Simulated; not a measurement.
Hf, all-electron reference calculation

Cell: elemental Hf in the fcc lattice (four-atom cell), strained and with atoms displaced.

PBE, LAPW, all electrons, scalar-relativistic, point nucleus. Sampling: 2×2×2 (half-step shift) mesh with 0.15 eV Fermi–Dirac smearing (a coarse mesh, not converged over the zone). For a metal, stress, forces and moments on so few k-points can be far from the converged ones. Spin-restricted.

Lattice in Å, fractional positions:
```yaml
crystal:
  lattice:
    - [4.74060, 0.07483, -0.14024]
    - [0.07483, 4.57098, 0.09096]
    - [-0.14024, 0.09096, 4.53163]
  atoms:
    - { symbol: Hf, position: [0.46237, 0.20639, 0.78489] }
    - { symbol: Hf, position: [0.48263, 0.70491, 0.27849] }
    - { symbol: Hf, position: [0.97223, 0.20875, 0.28222] }
    - { symbol: Hf, position: [0.97296, 0.70716, 0.77513] }
```

**Question.** What forces and pressure does this calculation give?

**Answer.** 
Forces (eV/Å): Hf1 (0.125, -0.011, -0.076); Hf2 (-0.178, 0.036, 0.026); Hf3 (0.011, -0.041, -0.140); Hf4 (0.042, 0.016, 0.190).

Stress xx yy zz yz xz xy in GPa, positive in compression: -5.33 -7.31 -7.27 -2.78 4.07 -2.25.

```
All-electron E − TS, for this scheme : -1641219.179 eV
Pressure                             : -6.64 GPa
Largest force                        : 0.195 eV/Å
```
